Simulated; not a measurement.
# Ionic part of the dielectric constant of MoPbO4, mode by mode

Level of theory: DFT PBE, scalar-relativistic, plane waves, PAW. Cutoff 420 eV, 4×4×4 k-points (Γ-centred), fixed occupations. No spin polarisation. Phonons by linear response, acoustic sum rule imposed.

Space group F-43m (No. 216), cubic, a = 9.641 Å. Mo has 4 O at 1.78 Å; Pb is surrounded by 4 O at 2.40 Å; O is surrounded by 1 Mo at 1.78 Å and 1 Pb at 2.40 Å.

It was reached by relaxing an invented guess, and it needn't be the stable form of this composition. Spin–orbit coupling is left out, which matters for heavy elements. Modes under 40 cm⁻¹ are poorly fixed.

The primitive cell has V = 224.02 Å³ and ε∞,zz = 2.511. Each polar mode adds Δε = (4.92064×10⁷/V)·S/ν² along z, with S its oscillator strength in e²/amu, ν in cm⁻¹ and V in Å³.

**Question.** From these modes, find each Δε and ε0,zz.
```tsv
ν (cm⁻¹)	S_zz (e²/amu)
125.70	0.1465
282.11	0.03582
761.12	2.137
```

**Answer.**
```tsv
ν (cm⁻¹)	Δε
125.70	2.04
282.11	0.10
761.12	0.81
```

The sum is 2.95, so ε0,zz = 5.46; the run's tensor has 5.46.

**Question.** Where do the longitudinal modes lie for a wave vector along z?

**Answer.** At 158.08, 286.77, 877.70 cm⁻¹. The Lyddane–Sachs–Teller product Π(ν_LO/ν_TO)² = 2.17 agrees with ε0/ε∞ = 2.17.

The PBE phonon run behind this took 2.1 min on one thread of AMD EPYC 7R43 (Zen 3), with a peak memory of 1.1 GiB. Launch command: `dft run input.yaml --threads 1 --pin off --max-ram 2560MiB --backend cpu --events-out ev --progress --plain --runs-dir out`. The host was shared, so the time is rough. The program was a development build.
